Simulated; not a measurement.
**CuF2: from a first guess to the relaxed CdI2 type**

First guess:

```
CELL_PARAMETERS angstrom
2.88784 0.00000 0.00000
-1.44392 2.50094 0.00000
0.00000 0.00000 4.62054
ATOMIC_POSITIONS crystal
Cu 0.00000 0.00000 0.00000
F 0.33333 0.66667 0.25000
F 0.66667 0.33333 0.75000
```

These are results of DFT, PBE, PAW with the program's default frozen-core files, scalar-relativistic, not measurements.

Cell and atoms relax within the symmetry of the start on a 16×16×9 k mesh with 0.08 eV Fermi–Dirac smearing.

The start is built from a prototype, known or not as a phase of this compound; the cutoff is 420 eV.

Q: What is the pressure of the first guess?

A: 9.28 GPa.

Q: What does it relax to?

A: a = 3.193 Å, b = 3.193 Å, c = 4.962 Å, α = 90.00°, β = 90.00°, γ = 120.00° (conventional cell), 14.60 Å³ per atom:
```xyz
3
Lattice="3.1926 0.0000 0.0000 -1.5963 2.7649 0.0000 0.0000 0.0000 4.9619" Properties=species:S:1:pos:R:3 pbc="T T T"
Cu    0.0000    0.0000    0.0000
F     0.0000    1.8432    0.9187
F     1.5963    0.9216    4.0431
```

Q: How much energy does the relaxation release?

A: 141 meV/atom.

Run time: the run behind this (3 atoms in its input) needed 3.1 min of wall time on one thread (processor not recorded). The program was a development build.
